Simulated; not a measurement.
## Polymorphs of SrTa₂O₂

Theory: DFT PBE, scalar-relativistic, plane waves, PAW. Settings: cutoff 420 eV, Γ-centred meshes spaced at most about 0.3 Å⁻¹, and about 0.25 Å⁻¹ or finer for metals (2π included), Gaussian smearing. No spin polarisation.

Energies over the elements count from the elements' standard structures at the same level (O₂ as a molecule), with no fitted energy shifts.

All energies are static (0 K, no zero-point motion). Larger cells and other orderings weren't all tried, so the list isn't exhaustive. These runs have no spin–orbit coupling, which can matter for Ta.

Invented guesses were relaxed alike, and ends that match in structure were merged. ΔE counts from the first row. Coordination counts O atoms around Sr and Ta (those within 1.25 times the shortest such distance or 1.15 times the sum of covalent radii; a plus sign parts nearer from farther groups; the shortest distance is added where it is long for a bond). The ends were matched against large subsets of the Crystallography Open Database and the Materials Project, so a missing match doesn't prove that a structure is unreported.

```csv
#,reached from,type and space group,atoms,Å³/atom,coordination,ΔE (meV/atom),gap on mesh (eV),in databases
1,random cell,P6/mmm (No. 191),5,17.5,"Sr 6, Ta 2",0,0.00,no match
2,SmCo2Si2 type (I4/mmm),I4/mmm (No. 139),5,16.7,"Sr 8, Ta 4",523,0.00,no match
3,Ho2CdCu2 type (P4/mbm),P4/mbm (No. 127),10,24.5,"Sr 8 from 3.5 Å, Ta 2",725,0.00,no match
4,random cell,R-3m (No. 166),5,25.2,"Sr 2, Ta 1",820,0.00,no match
5,random cell,I4/mmm (No. 139),5,21.4,"Sr 2, Ta 4+4 from 3.2 Å",2799,0.00,no match
```

The lowest: Space group P6/mmm (No. 191), hexagonal, a = 5.041 Å, c = 3.971 Å. Sr has 6 O at 2.91 Å and 12 Ta at 3.52 Å; around Ta lie 2 O at 1.99 Å, 3 Ta at 2.91 Å, 6 O at 3.52 Å and 6 Sr at 3.52 Å; O is surrounded by 2 Ta at 1.99 Å, 3 O at 2.91 Å and 3 Sr at 2.91 Å. Its energy over the elements is −1.42 eV/atom. Whether it is stable depends on the other phases of the system, which aren't compared here. An observed structure of this formula, if there is one, may be missing.

```yaml
crystal:
  lattice:
    - [5.04060, 0.00000, 0.00000]
    - [-2.52030, 4.36529, 0.00000]
    - [0.00000, 0.00000, 3.97135]
  atoms:
    - { symbol: Sr, position: [0.00000, 0.00000, 0.50000] }
    - { symbol: Ta, position: [0.33333, 0.66667, 0.00000] }
    - { symbol: Ta, position: [0.66667, 0.33333, 0.00000] }
    - { symbol: O, position: [0.33333, 0.66667, 0.50000] }
    - { symbol: O, position: [0.66667, 0.33333, 0.50000] }
```

The second: Space group I4/mmm (No. 139), tetragonal, a = 3.719 Å, c = 12.094 Å. Sr has 8 O at 3.06 Å and 8 Ta at 3.55 Å; Ta is surrounded by 4 O at 2.36 Å, 4 Ta at 2.63 Å and 4 Sr at 3.55 Å; O has 4 Ta at 2.36 Å and 4 Sr at 3.06 Å. Counting O atoms around Sr and Ta, the first has Sr 6, Ta 2 and the second has Sr 8, Ta 4. Cells relaxed within their symmetry can be saddle points. Some types were kept out of the candidates beforehand, so the set may lack a known form.
